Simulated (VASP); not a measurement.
# TiTe (Fm-3m) in VASP: single point with r2SCAN

Aim: the single point of TiTe with r2SCAN.

Everything below comes from runs of VASP 6.6.1. Logs are shortened: lines on timing, memory, paths and dates and some standing lists are left out, and cuts for length are marked.

**1. Starting point**

The structure is cubic, space group Fm-3m (No. 225). The conventional cell has a = 5.253 Å, b = 5.253 Å, c = 5.253 Å, α = 90.00°, β = 90.00°, γ = 90.00°. Ti (site symmetry m-3m) has 6 Te at 2.63 Å as nearest neighbours. Around Te (site symmetry m-3m) lie 6 Ti at 2.63 Å.

The cell was built by a generator and needn't be a form met in nature.

**2. Single point, r2SCAN**

Contents of POSCAR:

```
TiTe
1.0
    0.0000000000      2.6265940000      2.6265940000
    2.6265940000      0.0000000000      2.6265940000
    2.6265940000      2.6265940000      0.0000000000
Ti Te
1 1
Direct
    0.0000000000      0.0000000000      0.0000000000
    0.5000000000      0.5000000000      0.5000000000
```

Contents of INCAR.step1:

```
ALGO = Normal ; EDIFF = 1E-4
ENCUT = 520 ; GGA = PE
ISMEAR = -1 ; LASPH = T
LCHARG = F ; LREAL = F
LWAVE = T ; NBANDS = 16
NELM = 100 ; PREC = Accurate
SIGMA = 0.1
```

Contents of INCAR.step2:

```
ALGO = Normal ; EDIFF = 1E-7
ENCUT = 520 ; ISIF = 2
ISMEAR = -1 ; ISTART = 1
LASPH = T ; LCHARG = F
LMIXTAU = T ; LREAL = F
LWAVE = F ; METAGGA = R2SCAN
NBANDS = 16 ; NELM = 100
PREC = Accurate ; SIGMA = 0.1
```

Contents of KPOINTS:

```
k-points
0
Gamma
  11 11 11
```

Potentials or basis: VASP PAW PBE potentials, release 64 (Ti_sv, Te).

Launch:

```console
> cat potpaw_PBE.64/Ti_sv/POTCAR potpaw_PBE.64/Te/POTCAR > POTCAR
> cp INCAR.step1 INCAR
> mpirun -np 1 vasp_std > vasp.out
> cp INCAR.step2 INCAR
> mpirun -np 1 vasp_std > vasp.out
```

OUTCAR:

```text
EDIFF = 1E-7
   ENCUT = 520
   ISIF = 2
   ISMEAR = -1
   ISTART = 1
   LASPH = T
   LREAL = F
   METAGGA = R2SCAN
   NELM = 100
   PREC = Accurate

 ion  position               nearest neighbor table
   1  0.000  0.000  0.000-   2 2.63   2 2.63   2 2.63   2 2.63   2 2.63   2 2.63
   2  0.500  0.500  0.500-   1 2.63   1 2.63   1 2.63   1 2.63   1 2.63   1 2.63

  LATTYP: Found a face centered cubic cell.
 ALAT       =     5.2531880000

  Lattice vectors:

 A1 = (   0.0000000000,   2.6265940000,   2.6265940000)
 A2 = (   2.6265940000,   0.0000000000,   2.6265940000)
 A3 = (   2.6265940000,   2.6265940000,   0.0000000000)

Analysis of symmetry for initial positions (statically):
=====================================================================
 Subroutine PRICEL returns:
 Original cell was already a primitive cell.

 Routine SETGRP: Setting up the symmetry group for a
 face centered cubic supercell.

 Subroutine GETGRP returns: Found 48 space group operations
 (whereof 48 operations were pure point group operations)
 out of a pool of 48 trial point group operations.

The static configuration has the point symmetry O_h .

Analysis of symmetry for dynamics (positions and initial velocities):
=====================================================================
 Subroutine PRICEL returns:
 Original cell was already a primitive cell.

 Routine SETGRP: Setting up the symmetry group for a
 face centered cubic supercell.

 Subroutine GETGRP returns: Found 48 space group operations
 (whereof 48 operations were pure point group operations)
 out of a pool of 48 trial point group operations.

The dynamic configuration has the point symmetry O_h .

 Subroutine INISYM returns: Found 48 space group operations
 (whereof 48 operations are pure point group operations),
 and found     1 'primitive' translations

----------------------------------------------------------------------------------------

                                     Primitive cell

  volume of cell :      36.2417

  direct lattice vectors                    reciprocal lattice vectors
     0.000000000  2.626594000  2.626594000    -0.190360596  0.190360596  0.190360596
     2.626594000  0.000000000  2.626594000     0.190360596 -0.190360596  0.190360596
     2.626594000  2.626594000  0.000000000     0.190360596  0.190360596 -0.190360596

  length of vectors
     3.714564858  3.714564858  3.714564858     0.329714224  0.329714224  0.329714224

  position of ions in fractional coordinates (direct lattice)
     0.000000000  0.000000000  0.000000000
     0.500000000  0.500000000  0.500000000

  ion indices of the primitive-cell ions
   primitive index   ion index
                 1           1
                 2           2

----------------------------------------------------------------------------------------

 KPOINTS: k-points

Automatic generation of k-mesh.
 Grid dimensions read from file:
 generate k-points for:   11   11   11

 Generating k-lattice:

  Cartesian coordinates                     Fractional coordinates (reciprocal lattice)
    -0.017305509  0.017305509  0.017305509     0.090909091  0.000000000  0.000000000
     0.017305509 -0.017305509  0.017305509     0.000000000  0.090909091  0.000000000
     0.017305509  0.017305509 -0.017305509     0.000000000  0.000000000  0.090909091

  Length of vectors
     0.029974020  0.029974020  0.029974020

  Shift w.r.t. Gamma in fractional coordinates (k-lattice)
     0.000000000  0.000000000  0.000000000

 Subroutine IBZKPT returns following result:
 ===========================================

 Found     56 irreducible k-points:

 Following reciprocal coordinates:
            Coordinates               Weight
  0.000000  0.000000  0.000000      1.000000
  0.090909  0.000000  0.000000      8.000000
  0.181818  0.000000  0.000000      8.000000
  0.272727  0.000000  0.000000      8.000000
  0.363636  0.000000  0.000000      8.000000
  0.454545  0.000000  0.000000      8.000000
[... 16 lines left out ...]
 -0.272727  0.181818  0.000000     24.000000
 -0.181818  0.181818  0.000000     12.000000
 [... further k-points ...]
   k-points           NKPTS =     56   k-points in BZ     NKDIM =     56   number of bands    NBANDS=     16
   number of dos      NEDOS =    301   number of ions     NIONS =      2
   total plane-waves  NPLWV =  21952
   dimension x,y,z NGX =    28 NGY =   28 NGZ =   28
   dimension x,y,z NGXF=    56 NGYF=   56 NGZF=   56
   ions per type =               1   1
   NGX,Y,Z   is equivalent  to a cutoff of  12.53, 12.53, 12.53 a.u.
   NGXF,Y,Z  is equivalent  to a cutoff of  25.06, 25.06, 25.06 a.u.
 SYSTEM =  unknown system
   PREC   = accura    normal or accurate (medium, high low for compatibility)
   ISTART =      1    job   : 0-new  1-cont  2-samecut
   ICHARG =      0    charge: 1-file 2-atom 10-const
   ISPIN  =      1    spin polarized calculation?
   LNONCOLLINEAR =      F non collinear calculations
   LSORBIT =      F    spin-orbit coupling
   LASPH  =      T    aspherical Exc in radial PAW
   ENCUT  =  520.0 eV  38.22 Ry    6.18 a.u.   6.91  6.91  6.91*2*pi/ulx,y,z
   NELM   =    100;   NELMIN=  2; NELMDL=  0     # of ELM steps
   EDIFF  = 0.1E-06   stopping-criterion for ELM
   LREAL  =      F    real-space projection
   EDIFFG = 0.1E-05   stopping-criterion for IOM
   NSW    =      0    number of steps for IOM
   IBRION =     -1    ionic relax: 0-MD 1-quasi-New 2-CG
   NFREE  =      0    steps in history (QN), initial steepest desc. (CG)
   ISIF   =      2    stress and relaxation
   ISYM   =      2    0-nonsym 1-usesym 2-fastsym
   POTIM  = 0.5000    time-step for ionic-motion
   TEBEG  =    0.0;   TEEND  =   0.0 temperature during run
   PSTRESS=    0.0 pullay stress
   NELECT =      18.0000    total number of electrons
   NUPDOWN=      -1.0000    fix difference up-down
   EMIN   =  10.00;   EMAX   =-10.00  energy-range for DOS
   EFERMI =   0.00;   METHOD = LEGACY
   ISMEAR =    -1;   SIGMA  =   0.10  broadening in eV -4-tet -1-fermi 0-gaus
   EFERMI_NEDOS =   21; number of points for ismear=-14 and -15
   IALGO  =     38    algorithm
   IMIX   =      4    mixing-type and parameters
     AMIX     =   0.40;   BMIX     =  1.00
     AMIX_MAG =   1.60;   BMIX_MAG =  1.00
  volume/ion in A,a.u.               =      18.12       122.29
  Fermi-wavevector in a.u.,A,eV,Ry     =   1.296471  2.449974 22.869167  1.680836
  Thomas-Fermi vector in A             =   2.427925
   LORBIT       =      0    0 simple, 1 ext, 2 COOP (PROOUT), +10 PAW based schemes
   METAGGA = R2SCAN    functional components
   LHFCALC =     F    Hartree Fock is set to
   AEXX    =    0.0000 exact exchange contribution
   IVDW    =     0    specifies the selected vdW correction
   LEPSILON=     F    determine dielectric tensor
   LRPA    =     F    only Hartree local field effects (RPA)
 non-spin polarized calculation
  energy-cutoff  :      520.00
  volume of cell :       36.24
 maximum number of plane-waves:       986
   NGX = 13   NGY = 13   NGZ = 13

 number of electron      18.0000006 magnetization

 Free energy of the ion-electron system (eV)
  ---------------------------------------------------
  ext. energy  EPLUGINS =         0.00000000
  ---------------------------------------------------
  free energy    TOTEN  =       -38.57316365 eV

  energy without entropy =      -38.49954751  energy(sigma->0) =      -38.53635558

 E-fermi :  12.3761     XC(G=0): -12.3079

 val. band max:       12.3699485285   @ k =  -0.2727   0.0909   0.0000
 cond. band min:      12.3861453482   @ k =  -0.4545   0.1818   0.0000
 fundamental gap:      0.0161968198
 Fermi energy:        12.3760827765

 k-point     1 :       0.0000    0.0000    0.0000
  band No.  band energies     occupation
      1     -47.4627      2.00000
      2     -22.7742      2.00000
      3     -22.7742      2.00000
      4     -22.7742      2.00000
      5      -3.4478      2.00000
      6      11.2131      1.99998
[... 8 lines left out ...]
     15      19.4357      0.00000
     16      22.2740      0.00000

 k-point     2 :       0.0909    0.0000    0.0000
  band No.  band energies     occupation
      1     -47.4621      2.00000
      2     -22.7822      2.00000
      3     -22.7742      2.00000
      4     -22.7742      2.00000
      5      -3.3175      2.00000
      6       9.8587      2.00000
[... 8 lines left out ...]
     15      19.5426      0.00000
     16      22.0936      0.00000

 k-point     3 :       0.1818    0.0000    0.0000
  band No.  band energies     occupation
      1     -47.4604      2.00000
      2     -22.8036      2.00000
      3     -22.7741      2.00000
      4     -22.7741      2.00000
      5      -2.9390      2.00000
      6       8.1408      2.00000
[... 8 lines left out ...]
     15      20.7056      0.00000
     16      21.3035      0.00000

 k-point     4 :       0.2727    0.0000    0.0000
  band No.  band energies     occupation
      1     -47.4583      2.00000
      2     -22.8313      2.00000
      3     -22.7741      2.00000
      4     -22.7740      2.00000
      5      -2.3559      2.00000
      6       6.4118      2.00000
[... 8 lines left out ...]
     15      20.1051      0.00000
     16      20.1051      0.00000

 k-point     5 :       0.3636    0.0000    0.0000
  band No.  band energies     occupation
      1     -47.4564      2.00000
      2     -22.8565      2.00000
      3     -22.7740      2.00000
      4     -22.7739      2.00000
      5      -1.6719      2.00000
      6       4.9214      2.00000
[... 8 lines left out ...]
     15      18.9528      0.00000
     16      18.9528      0.00000

 k-point     6 :       0.4545    0.0000    0.0000
  band No.  band energies     occupation
      1     -47.4552      2.00000
      2     -22.8714      2.00000
      3     -22.7739      2.00000
      4     -22.7739      2.00000
      5      -1.1338      2.00000
      6       3.9716      2.00000
[... 8 lines left out ...]
     15      18.0492      0.00000
     16      18.0492      0.00000

 k-point     7 :       0.0909    0.0909    0.0000
  band No.  band energies     occupation
      1     -47.4619      2.00000
      2     -22.7799      2.00000
      3     -22.7767      2.00000
      4     -22.7767      2.00000
      5      -3.2759      2.00000
      6       9.4774      2.00000
[... 8 lines left out ...]
     15      19.6128      0.00000
     16      21.8891      0.00000

 k-point     8 :       0.1818    0.0909    0.0000
  band No.  band energies     occupation
      1     -47.4606      2.00000
      2     -22.7961      2.00000
      3     -22.7788      2.00000
      4     -22.7755      2.00000
      5      -2.9857      2.00000
      6       8.3045      2.00000
[... 8 lines left out ...]
     15      20.2762      0.00000
     16      21.3105      0.00000

 k-point     9 :       0.2727    0.0909    0.0000
  band No.  band energies     occupation
      1     -47.4586      2.00000
      2     -22.8214      2.00000
      3     -22.7798      2.00000
      4     -22.7748      2.00000
      5      -2.4794      2.00000
      6       6.8551      2.00000
[... 8 lines left out ...]
     15      19.7029      0.00000
     16      20.8236      0.00000
[... 172 lines left out ...]
 k-point    19 :       0.3636    0.1818    0.0000
  band No.  band energies     occupation
      1     -47.4559      2.00000
      2     -22.8366      2.00000
      3     -22.7874      2.00000
      4     -22.7855      2.00000
      5      -1.8611      2.00000
      6       5.7774      2.00000
[... 8 lines left out ...]
     15      18.9965      0.00000
     16      21.2287      0.00000

 k-point    20 :       0.4545    0.1818    0.0000
  band No.  band energies     occupation
      1     -47.4544      2.00000
      2     -22.8541      2.00000
      3     -22.7895      2.00000
      4     -22.7854      2.00000
      5      -1.3039      2.00000
      6       4.8686      2.00000
[... 8 lines left out ...]
     15      19.1687      0.00000
     16      20.8365      0.00000

 k-point    21 :      -0.4545    0.1818    0.0000
  band No.  band energies     occupation
      1     -47.4537      2.00000
      2     -22.8612      2.00000
      3     -22.7947      2.00000
      4     -22.7813      2.00000
      5      -0.9813      2.00000
      6       4.3776      2.00000
[... 8 lines left out ...]
     15      19.7057      0.00000
     16      20.4621      0.00000

 k-point    22 :      -0.3636    0.1818    0.0000
  band No.  band energies     occupation
      1     -47.4542      2.00000
      2     -22.8563      2.00000
      3     -22.7990      2.00000
      4     -22.7764      2.00000
      5      -1.1262      2.00000
      6       4.6078      2.00000
[... 8 lines left out ...]
     15      19.8000      0.00000
     16      20.0512      0.00000

 k-point    23 :      -0.2727    0.1818    0.0000
  band No.  band energies     occupation
      1     -47.4556      2.00000
      2     -22.8422      2.00000
      3     -22.7996      2.00000
      4     -22.7723      2.00000
      5      -1.6255      2.00000
      6       5.4328      2.00000
[... 8 lines left out ...]
     15      19.5409      0.00000
     16      19.6822      0.00000

 k-point    24 :      -0.1818    0.1818    0.0000
  band No.  band energies     occupation
      1     -47.4575      2.00000
      2     -22.8256      2.00000
      3     -22.7939      2.00000
      4     -22.7703      2.00000
      5      -2.1980      2.00000
      6       6.4639      2.00000
[... 8 lines left out ...]
     15      19.2608      0.00000
     16      20.0691      0.00000

 [... further k-points ...]

------------------------ aborting loop because EDIFF is reached ----------------------------------------

  FORCE on cell =-STRESS in cart. coord.  units (eV):
  Direction    XX          YY          ZZ          XY          YZ          ZX
  --------------------------------------------------------------------------------------
  -------------------------------------------------------------------------------------
  Total        6.5089238      6.5089238      6.5089238      0.0000000      0.0000000      0.0000000
  in kB      287.7470816    287.7470816    287.7470816      0.0000000      0.0000000      0.0000000
  external PRESSURE =     287.7470816 kB  Pullay stress =       0.0000000 kB

 VOLUME and BASIS-vectors are now :
 -----------------------------------------------------------------------------
  energy-cutoff  :      520.00
  volume of cell :       36.24
      direct lattice vectors                 reciprocal lattice vectors
     0.000000000  2.626594000  2.626594000    -0.190360596  0.190360596  0.190360596
     2.626594000  0.000000000  2.626594000     0.190360596 -0.190360596  0.190360596
     2.626594000  2.626594000  0.000000000     0.190360596  0.190360596 -0.190360596

 POSITION                                       TOTAL-FORCE (eV/Angst)
 -----------------------------------------------------------------------------------
      0.00000      0.00000      0.00000        -0.000000      0.000000      0.000000
      2.62659      2.62659      2.62659         0.000000     -0.000000     -0.000000
 -----------------------------------------------------------------------------------
    total drift:                               -0.000000      0.000000      0.000000

  FREE ENERGIE OF THE ION-ELECTRON SYSTEM (eV)
  ---------------------------------------------------
  free  energy   TOTEN  =       -38.5731636493 eV

  energy  without entropy=      -38.4995475068  energy(sigma->0) =      -38.53635558
```

Wall time 59 s (1 thread of Intel Xeon 6975P-C (Granite Rapids), shared host); peak memory 0.18 GiB.

What came out:

```yaml
Free_energy: -38.5732 eV
Pressure: 28.8 GPa
Band_gap_on_the_k_mesh: none (metal or under the smearing width)
```

Levels at points of the mesh, in eV from the Fermi level:
| k point | band 7 | band 8 | band 9 | band 10 | band 11 | band 12 |
| --- | --- | --- | --- | --- | --- | --- |
| (0.00, 0.00, 0.00) | -1.16 | -1.16 | -1.14 | -1.14 | -1.14 | -0.65 |

Caveat: the pressure on the cell as given is tens of GPa; the PAW data sets were made with another functional, which shifts forces and pressure a little. The run has no spin-orbit coupling, so splittings on Te are missing.
